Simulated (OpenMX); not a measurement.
# BPt (I4/mmm) in OpenMX: notebook

One crystal, BPt, is run at these levels: PBE; tasks: band structure.

Program: OpenMX 3.8.5. These are calculated values, not measurements. Logs are shortened: lines on timing, memory, paths and dates and some standing lists are left out, and cuts for length are marked.

### Step 1. Starting point

Symmetry: I4/mmm, No. 139, tetragonal system. Conventional cell: a = 3.094 Å, b = 3.094 Å, c = 4.503 Å, α = 90.00°, β = 90.00°, γ = 90.00°. B (site symmetry 4/mmm) has 6 Pt at 2.19 to 2.25 Å as nearest neighbours. Around Pt (site symmetry 4/mmm) lie 6 B at 2.19 to 2.25 Å.

The cell was built by a generator and needn't be a form met in nature.

### Step 2. Band structure, PBE

BPt.dat reads:

```
System.CurrrentDirectory             ./
System.Name                          BPt
DATA.PATH                            ./DFT_DATA13
level.of.stdout                      1
level.of.fileout                     1
Species.Number                       2
<Definition.of.Atomic.Species
  B   B7.0-s2p2d1            B_PBE13
  Pt  Pt7.0-s3p2d2f1         Pt_PBE13
Definition.of.Atomic.Species>

Atoms.Number                         2
Atoms.SpeciesAndCoordinates.Unit     FRAC
<Atoms.SpeciesAndCoordinates
    1  B     0.5000000000    0.5000000000    0.0000000000   1.500  1.500
    2  Pt    0.0000000000    0.0000000000    0.0000000000   8.000  8.000
Atoms.SpeciesAndCoordinates>

Atoms.UnitVectors.Unit               Ang
<Atoms.UnitVectors
    -1.5468667680    1.5468667680    2.2516265200
     1.5468667680   -1.5468667680    2.2516265200
     1.5468667680    1.5468667680   -2.2516265200
Atoms.UnitVectors>

scf.XcType                           GGA-PBE
scf.SpinPolarization                 off
scf.ElectronicTemperature            580.226
scf.energycutoff                     400.0
scf.maxIter                          100
scf.EigenvalueSolver                 band
scf.Kgrid                            9 9 9
scf.Mixing.Type                      rmm-diisk
scf.Init.Mixing.Weight               0.05
scf.Min.Mixing.Weight                0.001
scf.Max.Mixing.Weight                0.3
scf.Mixing.History                   25
scf.Mixing.StartPulay                8
scf.criterion                        1.0e-8
scf.stress.tensor                    on
MD.Type                              nomd
Band.dispersion                      on
Band.Nkpath                          11
<Band.kpath
   11   0.000000  0.000000  0.000000    0.000000  0.000000  0.500000  G X
    5   0.000000  0.000000  0.500000   -0.235984  0.235984  0.500000  X Y
    4  -0.235984  0.235984  0.500000   -0.367992  0.367992  0.367992  Y S
   12  -0.367992  0.367992  0.367992    0.000000  0.000000  0.000000  S G
   11   0.000000  0.000000  0.000000    0.500000  0.500000 -0.500000  G Z
    4   0.500000  0.500000 -0.500000    0.367992  0.632008 -0.367992  Z S1
    7   0.367992  0.632008 -0.367992    0.000000  0.500000  0.000000  S1 N
    8   0.000000  0.500000  0.000000    0.250000  0.250000  0.250000  N P
    8   0.250000  0.250000  0.250000    0.500000  0.500000 -0.235984  P Y1
    6   0.500000  0.500000 -0.235984    0.500000  0.500000 -0.500000  Y1 Z
    5   0.000000  0.000000  0.500000    0.250000  0.250000  0.250000  X P
Band.kpath>
```

Potentials or basis: OpenMX 2013 PBE set, B7.0-s2p2d1, Pt7.0-s3p2d2f1, grid cutoff 400 Ry.

The run is started by

```sh
> openmx BPt.dat -nt 1 > BPt.std
```

BPt.out:

```text
Required cutoff energy (Ryd) for 3D-grids = 400.0000
      Used cutoff energy (Ryd) for 3D-grids = 382.5404, 382.5404, 421.0113
  Num. of grids of a-, b-, and c-axes = 30, 30, 27

  Num.Grid1.    30
  Num.Grid2.    30
  Num.Grid3.    27

  Cell_Volume =    145.431563352774 (Bohr^3)
  GridVol     =      0.005984837998 (Bohr^3)
  Cell vectors (bohr) of the grid cell (gtv)
    gtv_a = -0.097438477745,  0.097438477745,  0.141831905047
    gtv_b =  0.097438477745, -0.097438477745,  0.141831905047
    gtv_c =  0.108264975273,  0.108264975273, -0.157591005608
    |gtv_a| =  0.197749344322
    |gtv_b| =  0.197749344322
    |gtv_c| =  0.219721493692

***********************************************************

***********************************************************
                  SCF history at MD= 1
***********************************************************

   SCF=   1  NormRD=  1.000000000000  Uele= -17.020943588960
   SCF=   2  NormRD=  1.475273641728  Uele= -17.144523343524
   SCF=   3  NormRD=  1.412286514134  Uele= -17.174237832123
   SCF=   4  NormRD=  0.728290991216  Uele= -17.519018470519
   SCF=   5  NormRD=  0.364411391998  Uele= -17.727537526590
   SCF=   6  NormRD=  0.231476645520  Uele= -17.787817426444
   SCF=   7  NormRD=  0.159995062873  Uele= -17.796511504511
   SCF=   8  NormRD=  0.111260148885  Uele= -17.798922184672
   SCF=   9  NormRD=  0.002267715769  Uele= -17.802015337291
   SCF=  10  NormRD=  0.000587354327  Uele= -17.803204598369
   SCF=  11  NormRD=  0.000032772873  Uele= -17.802932733340
   SCF=  12  NormRD=  0.000001376756  Uele= -17.802941313210
   SCF=  13  NormRD=  0.000000295393  Uele= -17.802941473875
   SCF=  14  NormRD=  0.000000041599  Uele= -17.802941440588
   SCF=  15  NormRD=  0.000000002862  Uele= -17.802941430468
   SCF=  16  NormRD=  0.000000000425  Uele= -17.802941429660

***********************************************************
        Total energy (Hartree) at MD = 1
***********************************************************

  Uele.        -17.802941429660

  Ukin.         36.262285593639
  UH0.       -1544.860037307204
  UH1.           0.018880909220
  Una.         -24.216081009966
  Unl.         -13.959572763618
  Uxc0.         -7.615492561691
  Uxc1.         -7.615492561691
  Ucore.      1467.562154571788
  Uhub.          0.000000000000
  Ucs.           0.000000000000
  Uzs.           0.000000000000
  Uzo.           0.000000000000
  Uef.           0.000000000000
  UvdW           0.000000000000
  Utot.        -94.423355129524

  Note:
[... 19 lines left out ...]
  (see also PRB 72, 045121(2005) for the energy contributions)

  Chemical potential (Hartree)      -0.180265645472

***********************************************************
           Eigenvalues (Hartree) of SCF KS-eq.
***********************************************************

   Chemical Potential (Hatree) =  -0.18026564547155
   Number of States            =  18.99999999999995
   Eigenvalues
              Up-spin           Down-spin

   kloop=0
   k1=  -0.44444 k2=  -0.44445 k3=  -0.44444

    1   -2.15771493580333  -2.15771493580333
    2   -2.15740222503257  -2.15740222503257
    3   -2.15708224403760  -2.15708224403760
    4   -0.55478869153424  -0.55478869153424
    5   -0.41983736957520  -0.41983736957520
    6   -0.39678482664395  -0.39678482664395
[... 9 lines left out ...]
   16    0.52937092904398   0.52937092904398
   17    0.60436879370584   0.60436879370584
   [... 22 higher levels ...]

   kloop=1
   k1=  -0.44444 k2=  -0.44445 k3=  -0.33333

    1   -2.15801804121153  -2.15801804121153
    2   -2.15743996958076  -2.15743996958076
    3   -2.15628182282735  -2.15628182282735
    4   -0.52842425708453  -0.52842425708453
    5   -0.42483299339751  -0.42483299339751
    6   -0.41136042593030  -0.41136042593030
[... 9 lines left out ...]
   16    0.46211096240593   0.46211096240593
   17    0.63831958371333   0.63831958371333
   [... 22 higher levels ...]

   [... 362 further k-points ...]

   kloop=364
   k1=   0.00000 k2=  -0.00000 k3=   0.00000
[... 31 lines left out ...]
  s           1    0.000526452  0.000526452   0.001052904   0.000000000
   sum over m      0.000526452  0.000526452   0.001052904   0.000000000
   sum over m+mul  0.363774769  0.363774769   0.727549539   0.000000000
  px          0    0.279981507  0.279981507   0.559963015   0.000000000
  py          0    0.279981454  0.279981454   0.559962907   0.000000000
  pz          0    0.276740951  0.276740951   0.553481901   0.000000000
   sum over m      0.836703912  0.836703912   1.673407823   0.000000000
  px          1   -0.002423913 -0.002423913  -0.004847826   0.000000000
  py          1   -0.002423901 -0.002423901  -0.004847803   0.000000000
  pz          1   -0.006474228 -0.006474228  -0.012948457   0.000000000
   sum over m     -0.011322043 -0.011322043  -0.022644085   0.000000000
   sum over m+mul  0.825381869  0.825381869   1.650763738   0.000000000
  d3z^2-r^2   0    0.012660628  0.012660628   0.025321256   0.000000000
  dx^2-y^2    0    0.016851313  0.016851313   0.033702627   0.000000000
  dxy         0    0.012233019  0.012233019   0.024466038   0.000000000
  dxz         0    0.015851955  0.015851955   0.031703910   0.000000000
  dyz         0    0.015851955  0.015851955   0.031703910   0.000000000
   sum over m      0.073448871  0.073448871   0.146897741   0.000000000
   sum over m+mul  0.073448871  0.073448871   0.146897741   0.000000000

    2   Pt          Up spin      Down spin     Sum           Diff
            multiple
  s           0    0.367595116  0.367595116   0.735190232   0.000000000
   sum over m      0.367595116  0.367595116   0.735190232   0.000000000
  s           1    0.012651288  0.012651288   0.025302576   0.000000000
   sum over m      0.012651288  0.012651288   0.025302576   0.000000000
  s           2   -0.001046274 -0.001046274  -0.002092548   0.000000000
   sum over m     -0.001046274 -0.001046274  -0.002092548   0.000000000
   sum over m+mul  0.379200130  0.379200130   0.758400261   0.000000000
  px          0    0.997041064  0.997041064   1.994082129   0.000000000
  py          0    0.997041063  0.997041063   1.994082127   0.000000000
  pz          0    0.997155903  0.997155903   1.994311806   0.000000000
   sum over m      2.991238031  2.991238031   5.982476062   0.000000000
  px          1    0.151314676  0.151314676   0.302629352   0.000000000
  py          1    0.151314635  0.151314635   0.302629270   0.000000000
  pz          1    0.140110507  0.140110507   0.280221014   0.000000000
   sum over m      0.442739818  0.442739818   0.885479636   0.000000000
   sum over m+mul  3.433977849  3.433977849   6.867955698   0.000000000
  d3z^2-r^2   0    0.756764673  0.756764673   1.513529346   0.000000000
  dx^2-y^2    0    0.902103256  0.902103256   1.804206512   0.000000000
  dxy         0    0.750375647  0.750375647   1.500751294   0.000000000
  dxz         0    0.908715030  0.908715030   1.817430061   0.000000000
  dyz         0    0.908714908  0.908714908   1.817429815   0.000000000
   sum over m      4.226673514  4.226673514   8.453347028   0.000000000
  d3z^2-r^2   1    0.014435118  0.014435118   0.028870237   0.000000000
  dx^2-y^2    1    0.022077913  0.022077913   0.044155825   0.000000000
  dxy         1    0.015303355  0.015303355   0.030606711   0.000000000
  dxz         1    0.023713884  0.023713884   0.047427768   0.000000000
  dyz         1    0.023713870  0.023713870   0.047427740   0.000000000
   sum over m      0.099244141  0.099244141   0.198488281   0.000000000
   sum over m+mul  4.325917654  4.325917654   8.651835309   0.000000000
  f5z^2-3r^2  0    0.013967952  0.013967952   0.027935905   0.000000000
  f5xz^2-xr^2 0    0.015605511  0.015605511   0.031211022   0.000000000
  f5yz^2-yr^2 0    0.015605511  0.015605511   0.031211022   0.000000000
  fzx^2-zy^2  0    0.006353452  0.006353452   0.012706904   0.000000000
  fxyz        0    0.016552016  0.016552016   0.033104032   0.000000000
  fx^3-3*xy^2 0    0.015107212  0.015107212   0.030214424   0.000000000
  f3yx^2-y^3  0    0.015107203  0.015107203   0.030214406   0.000000000
   sum over m      0.098298857  0.098298857   0.196597715   0.000000000
   sum over m+mul  0.098298857  0.098298857   0.196597715   0.000000000

***********************************************************
       xyz-coordinates (Ang) and forces (Hartree/Bohr)
***********************************************************

<coordinates.forces
  2
    1     B     0.00000   0.00000   2.25163   0.000000000122 -0.000000000001 -0.000000000000
    2    Pt     0.00000   0.00000   0.00000  -0.000000000123  0.000000000001  0.000000000000
coordinates.forces>

***********************************************************
       Fractional coordinates of the final structure
***********************************************************

     1      B     0.50000000000000   0.50000000000000   0.00000000000000
     2     Pt     0.00000000000000   0.00000000000000   0.00000000000000
```

Run time: 2.3 min. Hardware: 1 thread of Arm Neoverse V2, shared host; peak memory 0.78 GiB.

Results:

```
Free energy             : -2569.3993 eV
Pressure                : 23.8 GPa
Band gap along the path : none (metal or under the smearing width)
Mulliken charges        : B +0.47; Pt -0.47 e
```

Levels at the corners of the path, in eV from the Fermi level:
```
point  band 8  band 9  band 10  band 11  band 12  band 13
    Γ   -4.08   -3.95     2.04     2.04     2.06    12.69
    X   -2.02   -1.88    -0.76    -0.60     1.83     7.59
    Y   -1.99   -0.34    -0.32     0.07     2.58    11.86
    S   -2.36   -2.04    -0.22     1.53     3.60    10.24
    Γ   -4.08   -3.95     2.04     2.04     2.06    12.69
    Z   -1.93   -1.93    -0.43    -0.43     1.43     7.98
   S1   -2.36   -2.04    -0.22     1.53     3.60    10.24
    N   -2.62   -2.52    -0.60     7.58     7.80     8.31
    P   -1.89   -0.68    -0.68     0.26     2.89    10.98
   Y1   -1.99   -0.33    -0.32     0.07     2.57    11.86
  Z|X   -1.93   -1.93    -0.43    -0.43     1.43     7.98
    P   -1.89   -0.68    -0.68     0.26     2.89    10.98
```

Caveat: Mulliken charges move with the basis; spin-orbit coupling is left out, which moves the levels of the heavy elements; the basis of atomic orbitals isn't converged, which shifts pressures, moduli and gaps.

### Step 3. Band structure, PBE

This run uses another cell than the first one, of 11.23 Å³/atom, 1.042 times its volume.

BPt.dat, as its differences from that of step 2:

```diff
@@ -20,5 +20,5 @@
 <Atoms.UnitVectors
-    -1.5468667680    1.5468667680    2.2516265200
-     1.5468667680   -1.5468667680    2.2516265200
-     1.5468667680    1.5468667680   -2.2516265200
+    -1.5790931590    1.5790931590    2.2516265200
+     1.5790931590   -1.5790931590    2.2516265200
+     1.5790931590    1.5790931590   -2.2516265200
 Atoms.UnitVectors>
@@ -45,11 +45,11 @@
    11   0.000000  0.000000  0.000000    0.000000  0.000000  0.500000  G X
-    5   0.000000  0.000000  0.500000   -0.235984  0.235984  0.500000  X Y
-    4  -0.235984  0.235984  0.500000   -0.367992  0.367992  0.367992  Y S
-   12  -0.367992  0.367992  0.367992    0.000000  0.000000  0.000000  S G
+    5   0.000000  0.000000  0.500000   -0.245919  0.245919  0.500000  X Y
+    4  -0.245919  0.245919  0.500000   -0.372960  0.372960  0.372960  Y S
+   12  -0.372960  0.372960  0.372960    0.000000  0.000000  0.000000  S G
    11   0.000000  0.000000  0.000000    0.500000  0.500000 -0.500000  G Z
-    4   0.500000  0.500000 -0.500000    0.367992  0.632008 -0.367992  Z S1
-    7   0.367992  0.632008 -0.367992    0.000000  0.500000  0.000000  S1 N
+    4   0.500000  0.500000 -0.500000    0.372960  0.627040 -0.372960  Z S1
+    7   0.372960  0.627040 -0.372960    0.000000  0.500000  0.000000  S1 N
     8   0.000000  0.500000  0.000000    0.250000  0.250000  0.250000  N P
-    8   0.250000  0.250000  0.250000    0.500000  0.500000 -0.235984  P Y1
-    6   0.500000  0.500000 -0.235984    0.500000  0.500000 -0.500000  Y1 Z
+    8   0.250000  0.250000  0.250000    0.500000  0.500000 -0.245919  P Y1
+    6   0.500000  0.500000 -0.245919    0.500000  0.500000 -0.500000  Y1 Z
     5   0.000000  0.000000  0.500000    0.250000  0.250000  0.250000  X P
```

Potentials or basis: OpenMX 2013 PBE set, B7.0-s2p2d1, Pt7.0-s3p2d2f1, grid cutoff 400 Ry.

The run is started by

```sh
> openmx BPt.dat -nt 1 > BPt.std
```

Wall time 2.1 min (1 thread of Arm Neoverse V2, shared host); peak memory 0.79 GiB.

Results (log left out):

```yaml
Free_energy: -2569.5084 eV
Pressure: 10.5 GPa
Band_gap_along_the_path: none (metal or under the smearing width)
Mulliken_charges: B +0.44; Pt -0.44 e
```

Levels at the corners of the path, in eV from the Fermi level:
```tsv
point	band 8	band 9	band 10	band 11	band 12	band 13
Γ	-3.85	-3.80	2.09	2.10	2.10	12.20
X	-1.90	-1.87	-0.53	-0.48	1.57	7.18
Y	-1.90	-0.38	-0.36	0.09	2.39	11.23
S	-2.26	-1.99	-0.34	1.60	3.14	9.44
Γ	-3.85	-3.80	2.09	2.10	2.10	12.20
Z	-1.88	-1.88	-0.43	-0.43	1.46	7.29
S1	-2.26	-1.99	-0.34	1.60	3.14	9.44
N	-2.49	-2.46	-0.63	7.60	7.67	7.81
P	-1.88	-0.47	-0.47	0.14	2.48	10.97
Y1	-1.90	-0.37	-0.37	0.09	2.39	11.23
Z|X	-1.88	-1.88	-0.43	-0.43	1.46	7.29
P	-1.88	-0.47	-0.47	0.14	2.48	10.97
```

Caveat: Mulliken charges move with the basis; spin-orbit coupling is left out, which moves the levels of the heavy elements; the basis of atomic orbitals isn't converged, which shifts pressures, moduli and gaps.

### Step 4. Band structure, PBE

This run uses another cell than the first one, of 11.69 Å³/atom, 1.085 times its volume.

BPt.dat, as its differences from that of step 3:

```diff
@@ -20,5 +20,5 @@
 <Atoms.UnitVectors
-    -1.5790931590    1.5790931590    2.2516265200
-     1.5790931590   -1.5790931590    2.2516265200
-     1.5790931590    1.5790931590   -2.2516265200
+    -1.6113195500    1.6113195500    2.2516265200
+     1.6113195500   -1.6113195500    2.2516265200
+     1.6113195500    1.6113195500   -2.2516265200
 Atoms.UnitVectors>
@@ -45,12 +45,12 @@
    11   0.000000  0.000000  0.000000    0.000000  0.000000  0.500000  G X
-    5   0.000000  0.000000  0.500000   -0.245919  0.245919  0.500000  X Y
-    4  -0.245919  0.245919  0.500000   -0.372960  0.372960  0.372960  Y S
-   12  -0.372960  0.372960  0.372960    0.000000  0.000000  0.000000  S G
+    6   0.000000  0.000000  0.500000   -0.256059  0.256059  0.500000  X Y
+    4  -0.256059  0.256059  0.500000   -0.378030  0.378030  0.378030  Y S
+   12  -0.378030  0.378030  0.378030    0.000000  0.000000  0.000000  S G
    11   0.000000  0.000000  0.000000    0.500000  0.500000 -0.500000  G Z
-    4   0.500000  0.500000 -0.500000    0.372960  0.627040 -0.372960  Z S1
-    7   0.372960  0.627040 -0.372960    0.000000  0.500000  0.000000  S1 N
+    4   0.500000  0.500000 -0.500000    0.378030  0.621970 -0.378030  Z S1
+    7   0.378030  0.621970 -0.378030    0.000000  0.500000  0.000000  S1 N
     8   0.000000  0.500000  0.000000    0.250000  0.250000  0.250000  N P
-    8   0.250000  0.250000  0.250000    0.500000  0.500000 -0.245919  P Y1
-    6   0.500000  0.500000 -0.245919    0.500000  0.500000 -0.500000  Y1 Z
-    5   0.000000  0.000000  0.500000    0.250000  0.250000  0.250000  X P
+    8   0.250000  0.250000  0.250000    0.500000  0.500000 -0.256059  P Y1
+    5   0.500000  0.500000 -0.256059    0.500000  0.500000 -0.500000  Y1 Z
+    6   0.000000  0.000000  0.500000    0.250000  0.250000  0.250000  X P
 Band.kpath>
```

The run is started by

```sh
> openmx BPt.dat -nt 1 > BPt.std
```

Wall time 2 min (1 thread of Arm Neoverse V2, shared host); peak memory 0.77 GiB.

The run converged. Its results:

```yaml
Free_energy: -2569.5374 eV
Pressure: 0.1 GPa
Band_gap_along_the_path: none (metal or under the smearing width)
Mulliken_charges: B +0.41; Pt -0.41 e
```

Levels at the corners of the path, in eV from the Fermi level:
```
point  band 6  band 7  band 8  band 9  band 10  band 11  band 12  band 13  band 14  band 15
    Γ   -4.27   -4.18   -3.68   -3.65     2.11     2.13     2.13    11.59    12.99    22.25
    X   -4.54   -2.79   -1.86   -1.81    -0.39    -0.32     1.33     6.81    14.92    15.44
    Y   -5.52   -5.49   -1.83   -0.43    -0.42     0.08     2.24    10.55    13.48    13.64
    S   -5.13   -4.58   -2.18   -1.95    -0.46     1.66     2.72     8.66    13.02    14.10
    Γ   -4.27   -4.18   -3.68   -3.65     2.11     2.13     2.13    11.59    12.99    22.25
    Z   -4.45   -2.75   -1.83   -1.83    -0.45    -0.45     1.48     6.64    14.75    15.38
   S1   -5.13   -4.58   -2.18   -1.95    -0.46     1.66     2.72     8.66    13.02    14.10
    N   -6.02   -6.01   -2.41   -2.37    -0.66     7.34     7.52     7.57    11.03    11.30
    P   -5.58   -5.58   -1.87   -0.29    -0.29     0.02     2.10    10.95    13.51    13.51
   Y1   -5.52   -5.49   -1.83   -0.42    -0.42     0.08     2.24    10.55    13.48    13.64
  Z|X   -4.45   -2.75   -1.83   -1.83    -0.45    -0.45     1.48     6.64    14.75    15.38
    P   -5.58   -5.58   -1.87   -0.29    -0.29     0.02     2.10    10.95    13.51    13.51
```

Caveat: Mulliken charges move with the basis; spin-orbit coupling is left out, which moves the levels of the heavy elements; the basis of atomic orbitals isn't converged, which shifts pressures, moduli and gaps.

### Step 5. Summary

| cell | pressure (GPa) |
| --- | --- |
| I4/mmm, 10.78 Å³/atom | 23.8 |
| I4/mmm, 11.23 Å³/atom | 10.5 |
| I4/mmm, 11.69 Å³/atom | 0.1 |

Alike in all rows: task band structure; level PBE; potentials or basis OpenMX 2013 PBE set, B7.0-s2p2d1, Pt7.0-s3p2d2f1, grid cutoff 400 Ry; no spin polarisation; k mesh 9 × 9 × 9; smearing fermi-dirac 0.05 eV.

Caveats: spin-orbit coupling is left out, which moves the levels of the heavy elements; the basis of atomic orbitals isn't converged, which shifts pressures, moduli and gaps.

Total energies depend on the potentials used, so only differences within one code and one set of settings carry meaning.
